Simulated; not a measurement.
Structure relaxation of Ba₃Ge

Theory: DFT PBE, scalar-relativistic, plane waves, PAW. Cutoff 420 eV, Γ-centred k mesh, Gaussian smearing, no spin polarisation in the final step.

The start puts Ba₃Ge on the anti-BiF3 (D0_3) structure type (Fm-3m, No. 225), with Ge in place of Bi, Ba in place of F, at a guessed volume.

```yaml
crystal:
  lattice:
    - [0.00000, 4.21097, 4.21097]
    - [4.21097, 0.00000, 4.21097]
    - [4.21097, 4.21097, 0.00000]
  atoms:
    - { symbol: Ba, position: [0.50000, 0.50000, 0.50000] }
    - { symbol: Ba, position: [0.25000, 0.25000, 0.25000] }
    - { symbol: Ba, position: [0.75000, 0.75000, 0.75000] }
    - { symbol: Ge, position: [0.00000, 0.00000, 0.00000] }
```

Steps on the 10×10×10 mesh (4 atoms). 4 of 4 steps are shown, and the free energy counts from the last. Trial steps that were taken back and renewals of the plane-wave basis can be among the rows.

| step | ΔF (meV/atom) | V (Å³/atom) | P (GPa) |
| --- | --- | --- | --- |
| 1 | 6.5 | 37.34 | 0.86 |
| 2 | 2.5 | 38.24 | 0.53 |
| 3 | 0.1 | 39.79 | -0.01 |
| 4 | 0.0 | 39.79 | -0.01 |

A final relaxation ran on a 10×10×10 mesh. The relaxed crystal, Fm-3m (No. 225):

Space group Fm-3m (No. 225). a = 8.603 Å, b = 8.603 Å, c = 8.603 Å, α = 90.00°, β = 90.00°, γ = 90.00°
```csv
atom,site,symmetry,x,y,z
Ba,4b,m-3m,0.5000,0.0000,0.0000
Ba,8c,-43m,0.2500,0.7500,0.7500
Ge,4a,m-3m,0.0000,0.0000,0.0000
```

- Volume per atom: 39.79 Å³
- Density: 5.06 g/cm³
- Energy over the elements: -0.02 eV/atom
- Gap on the 10×10×10 mesh: 0 eV (a metal)

Energies over the elements count from the elements' standard structures at the same level, with no empirical corrections.

The final run used a 10×10×10 mesh on its 4-atom cell and 0.10 eV smearing. For metals, differences of a few meV/atom aren't resolved.

Symmetry constrained the relaxation, so the result can be a saddle point.

Cost: 3 runs of about 2.4 core-minutes in all, on Arm Neoverse N1 (shared hosts).